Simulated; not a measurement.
# Two states of VF₃

```
V F
1.0
     5.08514    0.00000    0.00000
     2.48657   -4.34549    0.00000
     0.00000    0.00000   14.51059
V F
2 6
Direct
  0.96697 0.95183 0.04266
  0.31068 0.29267 0.19125
  0.39680 0.95372 0.26225
  0.98539 0.57515 0.25801
  0.59106 0.35386 0.25311
  0.25366 0.61720 0.10800
  0.64142 0.00912 0.11167
  0.03134 0.22889 0.11102
```

Level: PBE, with U_eff = 2.41 eV on V d (all-electron-ortho-atomic projectors); 420 eV; 4×4×1 (shifted by 0.5, 0, 0 steps) mesh; fermi-dirac occupations (width 0.1 eV); the program, fixed geometry.

State A: V1 up, V2 up (collinear spin). State B: V1 up, V2 down (collinear spin).

**Question.** Compare the two self-consistent states.

**Answer.** State B is lower by 1.4 meV an atom at zero smearing.

```json
{"state": "A", "free energy (meV/atom)": "1.3", "largest moment in a small sphere (μB)": "1.91", "net moment (μB/cell)": "4.00", "gap on mesh (eV)": "0.78", "pressure (GPa)": "1.2", "largest force (eV/Å)": "6.74"}
{"state": "B", "free energy (meV/atom)": "0.0", "largest moment in a small sphere (μB)": "1.91", "net moment (μB/cell)": "2.01", "gap on mesh (eV)": "0.85", "pressure (GPa)": "1.2", "largest force (eV/Å)": "6.75"}
```

Origin: a slab in vacuum, so it need not be a known compound. Caveats: the exchange-correlation potential is rough where the density is thin; an odd or shifted mesh can miss the band edges, so this level's true gap may be smaller; atoms or cell far from equilibrium; stress is the mean over slab and vacuum.

Of two timed runs behind this (inputs of 8 atoms), the shorter needed 1.8 min of wall time and the longer 2.2 min, on one thread (processor not recorded). The program was a development build.
